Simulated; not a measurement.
Level of theory: DFT PBE, scalar-relativistic, plane waves, PAW. All cells share a 420 eV cutoff and Γ-centred k meshes spaced at most about 0.3 Å⁻¹ (about 0.25 or finer for metals, 2π included). No spin polarisation.

Temperature and zero-point effects are left out.

Two forms of RbLaSn₃ were relaxed alike.

A.

```
Rb La Sn
1.0
     4.70723    0.00000    0.00000
     0.00000    5.19887    0.00000
     0.00000    0.00000    7.28634
Rb La Sn
1 1 3
Direct
  0.00000 0.50000 0.50000
  0.50000 0.50000 0.00000
  0.50000 0.00000 0.71372
  0.50000 0.00000 0.28628
  0.00000 0.00000 0.00000
```

B.

```
Rb La Sn
1.0
     5.30641    0.00000    0.00000
     0.00000    5.30641    0.00000
     0.00000    0.00000    6.75418
Rb La Sn
1 1 3
Cartesian
  2.6532 2.6532 4.4143
  0.0000 0.0000 6.3683
  2.6532 0.0000 1.4595
  0.0000 2.6532 1.4595
  0.0000 0.0000 3.0401
```

Problem. Which form is favoured at zero pressure, and by what margin per atom?

Solution. A is lower, by 182 meV/atom. A has space group Pmmm (No. 47), 35.7 Å³/atom and no gap on its mesh; B has space group P4mm (No. 99), 38.0 Å³/atom and no gap. Counting all near atoms (those within 1.25 times the shortest distance at each site; a plus sign parts nearer from farther groups; a slash parts the counts of unlike sites), A has Rb 8+10, La 8, Sn 4+4/5+4 and B has Rb 16, La 6, Sn 6/4+4. The denser one is the lower, and pressure would at first widen the difference. In A, Rb is surrounded by 8 Sn at 3.84 Å, 4 La at 4.34 Å, 4 Sn at 4.48 Å and 2 Rb at 4.71 Å; La has 8 Sn at 3.33–3.51 Å and 4 Rb at 4.34 Å; Sn on a site of symmetry mm2 is surrounded by 3 Sn at 3.11–3.14 Å, 2 La at 3.33 Å and 4 Rb at 3.84 Å; 1 more site not described. In B, Rb has 8 Sn at 3.97–4.00 Å, 4 La at 4.23 Å and 4 Sn at 4.63 Å; La has 6 Sn at 3.23–3.43 Å and 4 Rb at 4.23 Å; Sn on a site of symmetry 2mm is surrounded by 2 Sn at 3.09 Å, 2 La at 3.23 Å, 4 Sn at 3.75 Å, 2 Rb at 3.97 Å and 2 Rb at 4.63 Å; 1 more site not described. Both come from invented guesses.

Cells relaxed within their symmetry can be saddle points.
